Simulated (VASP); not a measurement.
# GaSb (F-43m) in VASP: notebook

The runs below take GaSb through single point, with PBE+D3(BJ), revPBE+D4, PBEsol.

All numbers are computed with VASP 6.6.1; they aren't measurements. Logs are shortened: lines on timing, memory, paths and dates and some standing lists are left out, and cuts for length are marked.

**What was measured.**

From a printed reference work, data compilation, for a bulk crystal of GaSb at 4.2 K: band gap 0.811 eV (direct).

How close the calculation comes is told below.

**1. The cell of the first run**

The structure is cubic, space group F-43m (No. 216). Conventional cell: a = 6.118 Å, b = 6.118 Å, c = 6.118 Å, α = 90.00°, β = 90.00°, γ = 90.00°. Ga (site symmetry -43m) has 4 Sb at 2.65 Å within 3.5 Å. Sb (site symmetry -43m) has 4 Ga at 2.65 Å within 3.5 Å.

**2. Single point, PBE+D3(BJ)**

Contents of INCAR:

```
SYSTEM = GaSb
PREC = Accurate ; ENCUT = 500
EDIFF = 1E-6 ; ISMEAR = 0
SIGMA = 0.05 ; LREAL = .False.
LASPH = .True. ; NELM = 120
ALGO = Normal ; ISIF = 2
LWAVE = .False. ; LCHARG = .False.
GGA = PE ; IVDW = 12
NBANDS = 21 ; GGA_COMPAT = .False.
```

Contents of KPOINTS:

```
regular mesh
0
Gamma
  6 6 6
  0 0 0
```

Contents of POSCAR:

```
GaSb
1.0
    0.0000000000      3.0590005565      3.0590005565
    3.0590005565      0.0000000000      3.0590005565
    3.0590005565      3.0590005565      0.0000000000
Ga Sb
1 1
Direct
    0.0000000000      0.0000000000      0.0000000000
    0.7500000000      0.7500000000      0.7500000000
```

Potentials or basis: VASP PAW PBE potentials, release 64 (Ga_d, Sb_d_GW).

Started as:

```sh
cat potpaw_PBE.64/Ga_d/POTCAR potpaw_PBE.64/Sb_d_GW/POTCAR > POTCAR
mpirun -np 1 vasp_std > vasp.out
```

OUTCAR:

```text
SYSTEM = GaSb
   PREC = Accurate
   ENCUT = 500
   EDIFF = 1E-6
   ISMEAR = 0
   LREAL = .False.
   LASPH = .True.
   NELM = 120
   ISIF = 2
   GGA = PE
   IVDW = 12
 IVDW          = 12

 ion  position               nearest neighbor table
   1  0.000  0.000  0.000-   2 2.65   2 2.65   2 2.65   2 2.65
   2  0.750  0.750  0.750-   1 2.65   1 2.65   1 2.65   1 2.65

  LATTYP: Found a face centered cubic cell.
 ALAT       =     6.1180011130

  Lattice vectors:

 A1 = (   0.0000000000,   3.0590005565,   3.0590005565)
 A2 = (   3.0590005565,   0.0000000000,   3.0590005565)
 A3 = (   3.0590005565,   3.0590005565,   0.0000000000)

Analysis of symmetry for initial positions (statically):
=====================================================================
 Subroutine PRICEL returns:
 Original cell was already a primitive cell.

 Routine SETGRP: Setting up the symmetry group for a
 face centered cubic supercell.

 Subroutine GETGRP returns: Found 24 space group operations
 (whereof 24 operations were pure point group operations)
 out of a pool of 48 trial point group operations.

The static configuration has the point symmetry T_d .

Analysis of symmetry for dynamics (positions and initial velocities):
=====================================================================
 Subroutine PRICEL returns:
 Original cell was already a primitive cell.

 Routine SETGRP: Setting up the symmetry group for a
 face centered cubic supercell.

 Subroutine GETGRP returns: Found 24 space group operations
 (whereof 24 operations were pure point group operations)
 out of a pool of 48 trial point group operations.

The dynamic configuration has the point symmetry T_d .

 Subroutine INISYM returns: Found 24 space group operations
 (whereof 24 operations are pure point group operations),
 and found     1 'primitive' translations

----------------------------------------------------------------------------------------

                                     Primitive cell

  volume of cell :      57.2491

  direct lattice vectors                    reciprocal lattice vectors
     0.000000000  3.059000557  3.059000557    -0.163452079  0.163452079  0.163452079
     3.059000557  0.000000000  3.059000557     0.163452079 -0.163452079  0.163452079
     3.059000557  3.059000557  0.000000000     0.163452079  0.163452079 -0.163452079

  length of vectors
     4.326080074  4.326080074  4.326080074     0.283107305  0.283107305  0.283107305
[... 67 lines left out ...]
   LNONCOLLINEAR =      F non collinear calculations
   LSORBIT =      F    spin-orbit coupling
   LASPH  =      T    aspherical Exc in radial PAW
   ENCUT  =  500.0 eV  36.75 Ry    6.06 a.u.   7.89  7.89  7.89*2*pi/ulx,y,z
   NELM   =    120;   NELMIN=  2; NELMDL= -5     # of ELM steps
   EDIFF  = 0.1E-05   stopping-criterion for ELM
   LREAL  =      F    real-space projection
   EDIFFG = 0.1E-04   stopping-criterion for IOM
   NSW    =      0    number of steps for IOM
   IBRION =     -1    ionic relax: 0-MD 1-quasi-New 2-CG
   NFREE  =      0    steps in history (QN), initial steepest desc. (CG)
   ISIF   =      2    stress and relaxation
   ISYM   =      2    0-nonsym 1-usesym 2-fastsym
   POTIM  = 0.5000    time-step for ionic-motion
   TEBEG  =    0.0;   TEEND  =   0.0 temperature during run
   PSTRESS=    0.0 pullay stress
   NELECT =      28.0000    total number of electrons
   NUPDOWN=      -1.0000    fix difference up-down
   EMIN   =  10.00;   EMAX   =-10.00  energy-range for DOS
   EFERMI =   0.00;   METHOD = LEGACY
   ISMEAR =     0;   SIGMA  =   0.05  broadening in eV -4-tet -1-fermi 0-gaus
   EFERMI_NEDOS =   21; number of points for ismear=-14 and -15
   IALGO  =     38    algorithm
   IMIX   =      4    mixing-type and parameters
     AMIX     =   0.40;   BMIX     =  1.00
     AMIX_MAG =   1.60;   BMIX_MAG =  1.00
  volume/ion in A,a.u.               =      28.62       193.17
  Fermi-wavevector in a.u.,A,eV,Ry     =   1.289846  2.437456 22.636059  1.663703
  Thomas-Fermi vector in A             =   2.421714
   LORBIT       =      0    0 simple, 1 ext, 2 COOP (PROOUT), +10 PAW based schemes
   GGA     = PE    functional components
   LHFCALC =     F    Hartree Fock is set to
   AEXX    =    0.0000 exact exchange contribution
   IVDW    =    12    specifies the selected vdW correction
   LEPSILON=     F    determine dielectric tensor
   LRPA    =     F    only Hartree local field effects (RPA)
 non-spin polarized calculation
 Gauss-broadening in eV      SIGMA  =   0.05
  energy-cutoff  :      500.00
  volume of cell :       57.25
 maximum number of plane-waves:      1464
   NGX = 15   NGY = 15   NGZ = 15

 number of electron      27.9999974 magnetization

 Free energy of the ion-electron system (eV)
  ---------------------------------------------------
  ext. energy  EPLUGINS =         0.00000000
  ---------------------------------------------------
  free energy    TOTEN  =        -7.34058554 eV

  energy without entropy =       -7.34020054  energy(sigma->0) =       -7.34039304

 E-fermi :   3.8887     XC(G=0):  -9.2769

 val. band max:        3.8860395059   @ k =   0.0000   0.0000   0.0000
 cond. band min:       4.2615330348   @ k =   0.5000   0.0000   0.0000
 fundamental gap:      0.3754935288
 Fermi energy:         3.8887278358

 k-point     1 :       0.0000    0.0000    0.0000
  band No.  band energies     occupation
      1     -24.9027      2.00000
      2     -24.9027      2.00000
      3     -24.9027      2.00000
      4     -24.8835      2.00000
      5     -24.8835      2.00000
      6     -11.1772      2.00000
[... 373 lines left out ...]
     20      14.0974      0.00000
     21      15.3436      0.00000

------------------------ aborting loop because EDIFF is reached ----------------------------------------

 Edisp (eV)   -0.66498

 E8    (eV) :    -0.3119

  FORCE on cell =-STRESS in cart. coord.  units (eV):
  Direction    XX          YY          ZZ          XY          YZ          ZX
  --------------------------------------------------------------------------------------
  -------------------------------------------------------------------------------------
  Total       0.11473     0.11473     0.11473     0.00000     0.00000     0.00000
  in kB       3.21074     3.21074     3.21074     0.00000     0.00000     0.00000
  external pressure =        3.21 kB  Pullay stress =        0.00 kB

 VOLUME and BASIS-vectors are now :
 -----------------------------------------------------------------------------
  energy-cutoff  :      500.00
  volume of cell :       57.25
      direct lattice vectors                 reciprocal lattice vectors
     0.000000000  3.059000557  3.059000557    -0.163452079  0.163452079  0.163452079
     3.059000557  0.000000000  3.059000557     0.163452079 -0.163452079  0.163452079
     3.059000557  3.059000557  0.000000000     0.163452079  0.163452079 -0.163452079

 POSITION                                       TOTAL-FORCE (eV/Angst)
 -----------------------------------------------------------------------------------
      0.00000      0.00000      0.00000        -0.000000     -0.000000     -0.000000
      4.58850      4.58850      4.58850         0.000000      0.000000      0.000000
 -----------------------------------------------------------------------------------
    total drift:                                0.000000      0.000000      0.000000

  FREE ENERGIE OF THE ION-ELECTRON SYSTEM (eV)
  ---------------------------------------------------
  free  energy   TOTEN  =        -8.0055694751 eV

  energy  without entropy=       -8.0051844762  energy(sigma->0) =       -8.00537698
```

OSZICAR:

```text
N       E                     dE             d eps       ncg     rms          rms(c)
DAV:   1     0.179035105052E+03    0.17904E+03   -0.11568E+04   899   0.119E+04
DAV:   2     0.143327845674E+02   -0.16470E+03   -0.15977E+03  1150   0.126E+03
DAV:   3    -0.653414198676E+01   -0.20867E+02   -0.20754E+02  1131   0.177E+02
DAV:   4    -0.737284053653E+01   -0.83870E+00   -0.83759E+00   998   0.237E+01
DAV:   5    -0.739683969033E+01   -0.23999E-01   -0.23997E-01   903   0.380E+00    0.289E+00
DAV:   6    -0.735401894223E+01    0.42821E-01   -0.93680E-02  1127   0.567E+00    0.178E+00
DAV:   7    -0.733873284298E+01    0.15286E-01   -0.39789E-02  1036   0.470E+00    0.232E-01
DAV:   8    -0.733984498853E+01   -0.11121E-02   -0.54764E-03   959   0.133E+00    0.757E-02
DAV:   9    -0.734048885291E+01   -0.64386E-03   -0.74452E-04   815   0.412E-01    0.302E-02
DAV:  10    -0.734057375048E+01   -0.84898E-04   -0.11426E-04   980   0.125E-01    0.106E-02
DAV:  11    -0.734058495331E+01   -0.11203E-04   -0.25423E-05   702   0.729E-02    0.345E-03
DAV:  12    -0.734058553992E+01   -0.58662E-06   -0.13549E-06   754   0.191E-02
   1 F= -.80055695E+01 E0= -.80053770E+01  d E =-.384999E-03
```

It took 24 s on 1 thread of Intel Xeon Platinum 8375C at 2.90GHz (Ice Lake), shared host; peak memory 0.2 GiB.

Results:

```yaml
Free_energy: -8.0056 eV
Pressure: 0.3 GPa
Band_gap_on_the_k_mesh: 0.03 eV
Dispersion_energy_per_atom: -0.332 eV
```

Caveat: the smearing spreads over this small gap; semilocal functionals underestimate gaps, and a narrow one can read as zero; spin-orbit coupling is left out, which moves the levels of the heavy elements.

**3. Single point, revPBE+D4 (27.68 Å³/atom)**

This run uses another cell than the first one, of 27.68 Å³/atom.

Contents of INCAR:

```
SYSTEM = GaSb
PREC = Accurate
ENCUT = 500
EDIFF = 1E-6
ISMEAR = 0
SIGMA = 0.05
LREAL = .FALSE.
LASPH = .TRUE.
NELM = 120
ALGO = Normal
ISIF = 2
LWAVE = .FALSE.
LCHARG = .FALSE.
GGA = RE
IVDW = 13
NBANDS = 16
GGA_COMPAT = .FALSE.
```

Contents of KPOINTS:

```
regular mesh
0
G
  6 6 6
  0 0 0
```

Contents of POSCAR:

```
GaSb
1.0
    0.0000000000      3.0250868814      3.0250868814
    3.0250868814      0.0000000000      3.0250868814
    3.0250868814      3.0250868814      0.0000000000
Ga Sb
1 1
Direct
    0.0000000000      0.0000000000      0.0000000000
    0.7500000000      0.7500000000      0.7500000000
```

Potentials or basis: VASP PAW PBE potentials, release 64 (Ga_d, Sb).

Started as:

```sh
cat potpaw_PBE.64/Ga_d/POTCAR potpaw_PBE.64/Sb/POTCAR > POTCAR
mpirun -np 1 vasp_std > vasp.out
```

OUTCAR:

```text
SYSTEM = GaSb
   PREC = Accurate
   ENCUT = 500
   EDIFF = 1E-6
   ISMEAR = 0
   LREAL = .FALSE.
   LASPH = .TRUE.
   NELM = 120
   ISIF = 2
   GGA = RE
   IVDW = 13

 ion  position               nearest neighbor table
   1  0.000  0.000  0.000-   2 2.62   2 2.62   2 2.62   2 2.62
   2  0.750  0.750  0.750-   1 2.62   1 2.62   1 2.62   1 2.62

  LATTYP: Found a face centered cubic cell.
 ALAT       =     6.0501737628

  Lattice vectors:

 A1 = (   0.0000000000,   3.0250868814,   3.0250868814)
 A2 = (   3.0250868814,   0.0000000000,   3.0250868814)
 A3 = (   3.0250868814,   3.0250868814,   0.0000000000)

Analysis of symmetry for initial positions (statically):
=====================================================================
 Subroutine PRICEL returns:
 Original cell was already a primitive cell.

 Routine SETGRP: Setting up the symmetry group for a
 face centered cubic supercell.

 Subroutine GETGRP returns: Found 24 space group operations
 (whereof 24 operations were pure point group operations)
 out of a pool of 48 trial point group operations.

The static configuration has the point symmetry T_d .

Analysis of symmetry for dynamics (positions and initial velocities):
=====================================================================
 Subroutine PRICEL returns:
 Original cell was already a primitive cell.

 Routine SETGRP: Setting up the symmetry group for a
 face centered cubic supercell.

 Subroutine GETGRP returns: Found 24 space group operations
 (whereof 24 operations were pure point group operations)
 out of a pool of 48 trial point group operations.

The dynamic configuration has the point symmetry T_d .

 Subroutine INISYM returns: Found 24 space group operations
 (whereof 24 operations are pure point group operations),
 and found     1 'primitive' translations

----------------------------------------------------------------------------------------

                                     Primitive cell

  volume of cell :      55.3661

  direct lattice vectors                    reciprocal lattice vectors
[... 99 lines left out ...]
  volume/ion in A,a.u.               =      27.68       186.81
  Fermi-wavevector in a.u.,A,eV,Ry     =   1.125687  2.127241 17.240924  1.267172
  Thomas-Fermi vector in A             =   2.262366
   LORBIT       =      0    0 simple, 1 ext, 2 COOP (PROOUT), +10 PAW based schemes
   GGA     = RE    functional components
   LHFCALC =     F    Hartree Fock is set to
   AEXX    =    0.0000 exact exchange contribution
   IVDW    =    13    specifies the selected vdW correction
   LEPSILON=     F    determine dielectric tensor
   LRPA    =     F    only Hartree local field effects (RPA)
 non-spin polarized calculation
 Gauss-broadening in eV      SIGMA  =   0.05
  energy-cutoff  :      500.00
  volume of cell :       55.37
 maximum number of plane-waves:      1420
   NGX = 15   NGY = 15   NGZ = 15

 number of electron      17.9999989 magnetization

 Free energy of the ion-electron system (eV)
  ---------------------------------------------------
  ext. energy  EPLUGINS =         0.00000000
  ---------------------------------------------------
  free energy    TOTEN  =        -6.68101981 eV

  energy without entropy =       -6.68101981  energy(sigma->0) =       -6.68101981

 E-fermi :   5.4825     XC(G=0):  -9.1120

 val. band max:        5.3048396004   @ k =   0.0000   0.0000   0.0000
 cond. band min:       5.6524712890   @ k =   0.0000   0.0000   0.0000
 fundamental gap:      0.3476316886
 Fermi energy:         5.4824862626

 k-point     1 :       0.0000    0.0000    0.0000
  band No.  band energies     occupation
      1      -9.8116      2.00000
      2      -9.8115      2.00000
      3      -9.8115      2.00000
      4      -9.7568      2.00000
      5      -9.7568      2.00000
      6      -6.3857      2.00000
[... 281 lines left out ...]
      3      -9.7855      2.00000
      4      -9.7658      2.00000
      5      -9.7551      2.00000
      6      -3.7577      2.00000
[... 8 lines left out ...]
     15      15.5402      0.00000
     16      16.8572      0.00000

------------------------ aborting loop because EDIFF is reached ----------------------------------------

  DFT-D4 for vdW energy calculation

  Edisp (eV):   -1.37225

  FORCE on cell =-STRESS in cart. coord.  units (eV):
  Direction    XX          YY          ZZ          XY          YZ          ZX
  --------------------------------------------------------------------------------------
  -------------------------------------------------------------------------------------
  Total       0.42754     0.42754     0.42754     0.00000     0.00000     0.00000
  in kB      12.37219    12.37219    12.37219     0.00000     0.00000     0.00000
  external pressure =       12.37 kB  Pullay stress =        0.00 kB

 VOLUME and BASIS-vectors are now :
 -----------------------------------------------------------------------------
  energy-cutoff  :      500.00
  volume of cell :       55.37
      direct lattice vectors                 reciprocal lattice vectors
     0.000000000  3.025086881  3.025086881    -0.165284509  0.165284509  0.165284509
     3.025086881  0.000000000  3.025086881     0.165284509 -0.165284509  0.165284509
     3.025086881  3.025086881  0.000000000     0.165284509  0.165284509 -0.165284509

 POSITION                                       TOTAL-FORCE (eV/Angst)
 -----------------------------------------------------------------------------------
      0.00000      0.00000      0.00000        -0.000000     -0.000000     -0.000000
      4.53763      4.53763      4.53763         0.000000      0.000000      0.000000
 -----------------------------------------------------------------------------------
    total drift:                               -0.000000     -0.000000     -0.000001

  FREE ENERGIE OF THE ION-ELECTRON SYSTEM (eV)
  ---------------------------------------------------
  free  energy   TOTEN  =        -8.0532735217 eV

  energy  without entropy=       -8.0532735192  energy(sigma->0) =       -8.05327352
```

Run time: 12 s. Hardware: 1 thread of Intel Xeon (Emerald Rapids), shared host; peak memory 0.18 GiB.

Results:

| Item | Value |
| --- | --- |
| Free energy | -8.0533 eV |
| Pressure | 1.2 GPa |
| Band gap on the k mesh | 0.35 eV |
| Dispersion energy per atom | -0.686 eV |

Levels at points of the mesh, in eV from the valence-band top:
| k point | band 5 | band 6 | band 7 | band 8 | band 9 | band 10 | band 11 | band 12 | band 13 | band 14 |
| --- | --- | --- | --- | --- | --- | --- | --- | --- | --- | --- |
| (0.00, 0.00, 0.00) | -15.06 | -11.69 | 0.00 | 0.00 | 0.00 | 0.35 | 2.77 | 2.77 | 2.77 | 5.99 |
| (0.50, 0.00, 0.00) | -15.06 | -9.98 | -6.51 | -1.21 | -1.21 | 0.53 | 3.76 | 3.76 | 6.56 | 9.68 |
| (0.50, 0.50, 0.00) | -15.06 | -9.10 | -6.95 | -2.69 | -2.69 | 0.92 | 1.25 | 8.93 | 8.93 | 10.44 |

Caveat: semilocal functionals underestimate gaps, and a narrow one can read as zero; the PAW data sets were made with another functional, which shifts forces and pressure a little; spin-orbit coupling is left out, which moves the levels of the heavy elements.

(Part 1 of 2 ends here.)

The gap in the log of VASP goes by the Fermi energy; the results here count the filled bands.